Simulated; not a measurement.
The calculation used an electronic-structure code, DFT PBE, scalar-relativistic, plane waves, PAW. Settings: cutoff 420 eV, Γ-centred meshes spaced at most about 0.3 Å⁻¹, and about 0.25 Å⁻¹ or finer for metals (2π included), Gaussian smearing. No spin polarisation.

These are static total energies at zero pressure.

Two relaxed structures of In₃Te₅:

A.

```
In Te
1.0
     8.18766    0.00000    0.00000
    -4.09383    7.09072    0.00000
     0.00000    0.00000    4.53190
In Te
3 5
Direct
  0.60046 0.00000 0.50000
  0.00000 0.60046 0.50000
  0.39954 0.39954 0.50000
  0.20970 0.00000 0.00000
  0.00000 0.20970 0.00000
  0.79030 0.79030 0.00000
  0.33333 0.66667 0.00000
  0.66667 0.33333 0.00000
```

B.

```
In Te
1.0
    -4.41148    4.41148    3.58803
     4.41148   -4.41148    3.58803
     4.41148    4.41148   -3.58803
In Te
3 5
Direct
  0.75000 0.25000 0.50000
  0.25000 0.75000 0.50000
  0.50000 0.50000 0.00000
  0.31742 0.82109 0.13851
  0.68258 0.17891 0.86149
  0.17891 0.31742 0.49633
  0.82109 0.68258 0.50367
  0.00000 0.00000 0.00000
```

Question: Which is lower in energy, and by how much?

Answer: B is lower, by 146 meV/atom. A has space group P-62m (No. 189), 32.9 Å³/atom and no gap on its mesh; B has space group I4/m (No. 87), 34.9 Å³/atom and no gap. Counting Te atoms around In (those within 1.25 times the shortest such distance or 1.15 times the sum of covalent radii; a plus sign parts nearer from farther groups; the shortest distance is added where it is long for a bond; a slash parts the counts of unlike sites), A has In 10 from 3.4 Å and B has In 4/4+2. A holds Te–Te units of three or more atoms (shortest 2.97 Å); in B the shortest Te–Te distance is 3.21 Å, near bonding range too. The lower one is the more open, so pressure narrows the difference. In A, In has 4 Te at 3.38 Å, 4 Te at 3.63 Å and 2 Te at 3.92 Å; Te on a site of symmetry m2m is surrounded by 2 Te at 2.97 Å, 2 Te at 3.35 Å, 4 In at 3.63 Å and 2 In at 3.92 Å; around Te on a site of symmetry -6 lie 3 Te at 3.35 Å and 6 In at 3.38 Å. In B, In on a site of symmetry -4 has 4 Te at 2.88 Å; In on a site of symmetry 4/m has 4 Te at 3.26 Å and 2 Te at 3.59 Å; Te on a site of symmetry m is surrounded by 2 In at 2.88 Å, 1 Te at 3.21 Å and 1 In at 3.26 Å; 1 more site not described. Both come from invented guesses.

These runs have no spin–orbit coupling, which can matter for Te. In P-62m, I4/m an odd number of electrons in the primitive cell allows no gap without spin; a larger cell or a magnetic state could open one. Cells relaxed within their symmetry can be saddle points.
